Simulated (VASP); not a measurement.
# VN in VASP: relaxation of the atoms with PBE+D3(BJ)

Aim: the relaxation of the atoms of VN with PBE+D3(BJ).

Everything below comes from runs of VASP 6.6.1. Logs are shortened: lines on timing, memory, paths and dates and some standing lists are left out, and cuts for length are marked.

## Step 1: Starting point

The cell holds a slab with vacuum, 12 atoms: a = 2.886 Å, b = 2.886 Å, c = 24.203 Å, α = 90.00°, β = 90.00°, γ = 90.00°.

The cell was built by a generator and needn't be a form met in nature.

## Step 2: Relaxation of the atoms, PBE+D3(BJ)

INCAR reads:

```
SYSTEM = VN
ALGO     = Normal         ! electronic algorithm
DIPOL    = 0.5 0.5 0.500
EDIFF    = 1E-6           ! SCF threshold, eV
EDIFFG   = -0.01          ! ionic threshold
ENCUT    = 520            ! plane-wave cutoff, eV
GGA      = PE             ! functional
IBRION   = 2              ! ionic algorithm
IDIPOL   = 3            
ISIF     = 2              ! what is computed and relaxed
ISMEAR   = 1              ! smearing method
IVDW     = 12             ! dispersion correction
KPAR     = 4            
LASPH    = .TRUE.         ! aspherical terms in the spheres
LCHARG   = .FALSE.        ! write CHGCAR
LDIPOL   = .TRUE.       
LREAL    = .FALSE.        ! projectors in reciprocal space
LWAVE    = .FALSE.        ! write WAVECAR
NELM     = 120            ! most SCF steps
NSW      = 90             ! ionic steps
PREC     = Accurate       ! precision mode
SIGMA    = 0.1            ! smearing width, eV
```

KPOINTS reads:

```
k-points
0
G
  13 13 1
  0 0 0
```

POSCAR reads:

```
VN
1.0
    2.8857310900      0.0000000000      0.0000000000
    0.0000000000      2.8857310900      0.0000000000
    0.0000000000      0.0000000000     24.2026000000
V N
6 6
Direct
    0.0000000000      0.0000000000      0.2892251200
    0.5000000000      0.5000000000      0.3735350700
    0.0000000000      0.0000000000      0.4578450200
    0.5000000000      0.5000000000      0.5421549800
    0.0000000000      0.0000000000      0.6264649300
    0.5000000000      0.5000000000      0.7107748800
    0.5000000000      0.5000000000      0.2892251200
    0.0000000000      0.0000000000      0.3735350700
    0.5000000000      0.5000000000      0.4578450200
    0.0000000000      0.0000000000      0.5421549800
    0.5000000000      0.5000000000      0.6264649300
    0.0000000000      0.0000000000      0.7107748800
```

Potentials or basis: VASP PAW PBE potentials, release 64 (V_sv, N).

The run is started by

```console
cat potpaw_PBE.64/V_sv/POTCAR potpaw_PBE.64/N/POTCAR > POTCAR
mpirun -np 4 vasp_std > vasp.out
```

OUTCAR:

```text
SYSTEM = VN
   EDIFF = 1E-6
   EDIFFG = -0.01
   ENCUT = 520
   GGA = PE
   IBRION = 2
   ISIF = 2
   ISMEAR = 1
   IVDW = 12
   LASPH = .TRUE.
   LREAL = .FALSE.
   NELM = 120
   NSW = 90
   PREC = Accurate
 IVDW          = 12

 ion  position               nearest neighbor table
   1  0.000  0.000  0.289-   8 2.04   7 2.04   7 2.04   7 2.04   7 2.04   2 2.89   2 2.89   2 2.89
                             2 2.89
   2  0.500  0.500  0.374-   9 2.04   7 2.04   8 2.04   8 2.04   8 2.04   8 2.04   3 2.89   3 2.89
                             3 2.89   3 2.89   1 2.89   1 2.89   1 2.89   1 2.89
   3  0.000  0.000  0.458-   8 2.04   9 2.04   9 2.04   9 2.04   9 2.04  10 2.04   2 2.89   2 2.89
                             2 2.89   2 2.89   4 2.89   4 2.89   4 2.89   4 2.89
   4  0.500  0.500  0.542-  11 2.04  10 2.04  10 2.04  10 2.04  10 2.04   9 2.04   5 2.89   5 2.89
                             5 2.89   5 2.89   3 2.89   3 2.89   3 2.89   3 2.89
   5  0.000  0.000  0.626-  10 2.04  12 2.04  11 2.04  11 2.04  11 2.04  11 2.04   4 2.89   4 2.89
                             4 2.89   4 2.89   6 2.89   6 2.89   6 2.89   6 2.89
   6  0.500  0.500  0.711-  11 2.04  12 2.04  12 2.04  12 2.04  12 2.04   5 2.89   5 2.89   5 2.89
                             5 2.89
   7  0.500  0.500  0.289-   2 2.04   1 2.04   1 2.04   1 2.04   1 2.04
   8  0.000  0.000  0.374-   3 2.04   1 2.04   2 2.04   2 2.04   2 2.04   2 2.04
   9  0.500  0.500  0.458-   2 2.04   3 2.04   3 2.04   3 2.04   3 2.04   4 2.04
  10  0.000  0.000  0.542-   5 2.04   4 2.04   4 2.04   4 2.04   4 2.04   3 2.04
  11  0.500  0.500  0.626-   4 2.04   6 2.04   5 2.04   5 2.04   5 2.04   5 2.04
  12  0.000  0.000  0.711-   5 2.04   6 2.04   6 2.04   6 2.04   6 2.04

  LATTYP: Found a simple tetragonal cell.
 ALAT       =     2.8857310900
 C/A-ratio  =     8.3869907643

  Lattice vectors:

 A1 = (   2.8857310900,   0.0000000000,   0.0000000000)
 A2 = (   0.0000000000,   2.8857310900,   0.0000000000)
 A3 = (   0.0000000000,   0.0000000000,  24.2026000000)

Analysis of symmetry for initial positions (statically):
=====================================================================
 Subroutine PRICEL returns:
 Original cell was already a primitive cell.

 Routine SETGRP: Setting up the symmetry group for a
 simple tetragonal supercell.

 Subroutine GETGRP returns: Found 16 space group operations
 (whereof  8 operations were pure point group operations)
 out of a pool of 16 trial point group operations.

The static configuration has the point symmetry C_4v.
 The point group associated with its full space group is D_4h.

Analysis of symmetry for dynamics (positions and initial velocities):
=====================================================================
 Subroutine PRICEL returns:
 Original cell was already a primitive cell.

 Routine SETGRP: Setting up the symmetry group for a
 simple tetragonal supercell.

 Subroutine GETGRP returns: Found 16 space group operations
[... 155 lines left out ...]
 conjugate gradient relaxation of ions
 non-spin polarized calculation
 Methfessel and Paxton  Order N= 1 SIGMA  =   0.10
  energy-cutoff  :      520.00
  volume of cell :      201.55
 maximum number of plane-waves:      5489
 NGX is ok and might be reduce to    24
   NGX = 11   NGY = 11   NGZ = 91

--------------------------------------- Ionic step        1  -------------------------------------------

 number of electron     107.9999979 magnetization

 Free energy of the ion-electron system (eV)
  ---------------------------------------------------
  ext. energy  EPLUGINS =         0.00000000
  ---------------------------------------------------
  free energy    TOTEN  =      -114.49658649 eV

  energy without entropy =     -114.50066204  energy(sigma->0) =     -114.49794500

------------------------ aborting loop because EDIFF is reached ----------------------------------------

 Edisp (eV)   -4.65458

 E8    (eV) :    -1.9662
[... 135 lines left out ...]
  FREE ENERGIE OF THE ION-ELECTRON SYSTEM (eV)
  ---------------------------------------------------
  free  energy   TOTEN  =      -119.7508343695 eV

  energy  without entropy=     -119.7494831088  energy(sigma->0) =     -119.75038395

[... ionic steps 4 to 13 ...]

--------------------------------------- Ionic step       14  -------------------------------------------

 number of electron     107.9999977 magnetization

------------------------ aborting loop because EDIFF is reached ----------------------------------------
[... 89 lines left out ...]
  FREE ENERGIE OF THE ION-ELECTRON SYSTEM (eV)
  ---------------------------------------------------
  free  energy   TOTEN  =      -119.8981116744 eV

  energy  without entropy=     -119.8929779598  energy(sigma->0) =     -119.89640044

 dipolmoment           0.000000      0.000000     -0.000000 electrons x Angstroem

--------------------------------------- Ionic step       16  -------------------------------------------

 number of electron     107.9999979 magnetization

 dipolmoment           0.000000      0.000000      0.000000 electrons x Angstroem

 Free energy of the ion-electron system (eV)
  ---------------------------------------------------
  ext. energy  EPLUGINS =         0.00000000
  ---------------------------------------------------
  free energy    TOTEN  =      -115.25073401 eV

  energy without entropy =     -115.24541100  energy(sigma->0) =     -115.24895967

 E-fermi :   4.2863     XC(G=0):  -7.7282

 val. band max:        4.2823514703   @ k =   0.4615   0.1538   0.0000
 cond. band min:       4.2996840480   @ k =   0.3846   0.0000   0.0000
 fundamental gap:      0.0173325776
 Fermi energy:         4.2862869704

 k-point     1 :       0.0000    0.0000    0.0000
  band No.  band energies     occupation
      1     -61.0924      2.00000
      2     -61.0046      2.00000
      3     -60.9766      2.00000
      4     -60.9737      2.00000
      5     -60.8787      2.00000
      6     -60.8781      2.00000
[... 1597 lines left out ...]
     63       5.6373     -0.00000
     64       5.6745     -0.00000

 [... further k-points ...]

------------------------ aborting loop because EDIFF is reached ----------------------------------------

 vacuum level on the upper side and lower side of the slab       (xc-potential included)        -0.049        -0.049

 Edisp (eV)   -4.64756

 E8    (eV) :    -1.9661

  FORCE on cell =-STRESS in cart. coord.  units (eV):
  Direction    XX          YY          ZZ          XY          YZ          ZX
  --------------------------------------------------------------------------------------
  -------------------------------------------------------------------------------------
  Total      -8.22762    -8.22762    -0.08109     0.00000     0.00000     0.00000
  in kB     -65.40501   -65.40501    -0.64464     0.00000     0.00000     0.00000
  external pressure =      -43.82 kB  Pullay stress =        0.00 kB
[... 27 lines left out ...]
  FREE ENERGIE OF THE ION-ELECTRON SYSTEM (eV)
  ---------------------------------------------------
  free  energy   TOTEN  =      -119.8982973684 eV

  energy  without entropy=     -119.8929743639  energy(sigma->0) =     -119.89652303

 reached required accuracy - stopping structural energy minimisation

 vacuum level on the upper side and lower side of the slab         8.043         8.043
```

CONTCAR:

```text
VN
   1.00000000000000
     2.8857310900000002    0.0000000000000000    0.0000000000000000
     0.0000000000000000    2.8857310900000002    0.0000000000000000
     0.0000000000000000    0.0000000000000000   24.2026000000000003
  V               N
     6     6
Direct
     0.0000000000000000    0.0000000000000000    0.2935265027241101
     0.5000000000000000    0.5000000000000000    0.3695897585598537
     0.0000000000000000    0.0000000000000000    0.4614787332517266
     0.5000000000000000    0.5000000000000000    0.5385212667482734
     0.0000000000000000    1.0000000000000000    0.6304102414401465
     0.5000000000000000    0.5000000000000000    0.7064734972758897
     0.5000000000000000    0.5000000000000000    0.2816793798054939
     0.0000000000000000    0.0000000000000000    0.3731127523179354
     0.5000000000000000    0.5000000000000000    0.4554449474335860
     0.0000000000000000    0.0000000000000000    0.5445550525664138
     0.5000000000000000    0.5000000000000000    0.6268872476820645
     0.0000000000000000    0.0000000000000000    0.7183206201945062

  0.00000000E+00  0.00000000E+00  0.00000000E+00
  0.00000000E+00  0.00000000E+00  0.00000000E+00
  0.00000000E+00  0.00000000E+00  0.00000000E+00
  0.00000000E+00  0.00000000E+00  0.00000000E+00
  0.00000000E+00  0.00000000E+00  0.00000000E+00
  0.00000000E+00  0.00000000E+00  0.00000000E+00
  0.00000000E+00  0.00000000E+00  0.00000000E+00
  0.00000000E+00  0.00000000E+00  0.00000000E+00
  0.00000000E+00  0.00000000E+00  0.00000000E+00
  0.00000000E+00  0.00000000E+00  0.00000000E+00
  0.00000000E+00  0.00000000E+00  0.00000000E+00
  0.00000000E+00  0.00000000E+00  0.00000000E+00
```

Wall time 25 min (4 MPI ranks of Intel Xeon Platinum 8559C (Emerald Rapids), shared host); peak memory 0.53 GiB.

Results:

| Item | Value |
| --- | --- |
| Free energy | -119.8983 eV |
| Energy gained by relaxing | 62.3 meV/atom |
| Ionic steps | 16 |
| Largest force after relaxing | 0.009 eV/Å |
| Band gap on the k mesh | none (metal or under the smearing width) |
| Dispersion energy per atom | -0.387 eV |

Forces on the atoms (eV/Å):
```
V    0.000  0.000 -0.009
V    0.000  0.000 -0.005
V    0.000  0.000  0.002
V    0.000  0.000 -0.002
V    0.000  0.000  0.005
V    0.000  0.000  0.009
N    0.000  0.000  0.004
N    0.000  0.000  0.001
N    0.000  0.000 -0.001
N    0.000  0.000  0.001
N    0.000  0.000 -0.001
N    0.000  0.000 -0.004
```

The path:
```tsv
step	energy change (eV)	largest force (eV/Å)	pressure (GPa)
1	0.0000	2.5267	-3.31
2	-0.5993	0.8074	-2.41
3	-0.5997	0.8666	-2.37
4	-0.6859	0.3366	-2.94
5	-0.7101	0.3115	-3.43
6	-0.7319	0.1445	-3.48
7	-0.7365	0.1294	-3.49
8	-0.7403	0.0692	-3.57
9	-0.7408	0.1021	-3.61
10	-0.7434	0.1040	-3.75
11	-0.7439	0.1056	-3.83
12	-0.7461	0.0502	-4.15
13	-0.7465	0.0608	-4.34
14	-0.7468	0.0673	-4.39
15	-0.7469	0.0228	-4.37
16	-0.7471	0.0090	-4.38
```

Final structure:
```yaml
crystal:
  lattice:
    - [2.88573, 0.00000, 0.00000]
    - [0.00000, 2.88573, 0.00000]
    - [0.00000, 0.00000, 24.20260]
  atoms:
    - { symbol: V, position: [0.00000, 0.00000, 0.29353] }
    - { symbol: V, position: [0.50000, 0.50000, 0.36959] }
    - { symbol: V, position: [0.00000, 0.00000, 0.46148] }
    - { symbol: V, position: [0.50000, 0.50000, 0.53852] }
    - { symbol: V, position: [0.00000, 0.00000, 0.63041] }
    - { symbol: V, position: [0.50000, 0.50000, 0.70647] }
    - { symbol: N, position: [0.50000, 0.50000, 0.28168] }
    - { symbol: N, position: [0.00000, 0.00000, 0.37311] }
    - { symbol: N, position: [0.50000, 0.50000, 0.45544] }
    - { symbol: N, position: [0.00000, 0.00000, 0.54456] }
    - { symbol: N, position: [0.50000, 0.50000, 0.62689] }
    - { symbol: N, position: [0.00000, 0.00000, 0.71832] }
```

Caveat: the run has no spin polarisation. With open d or f shells a metallic result of PBE can be an artefact of self-interaction; +U or a hybrid may open a gap.
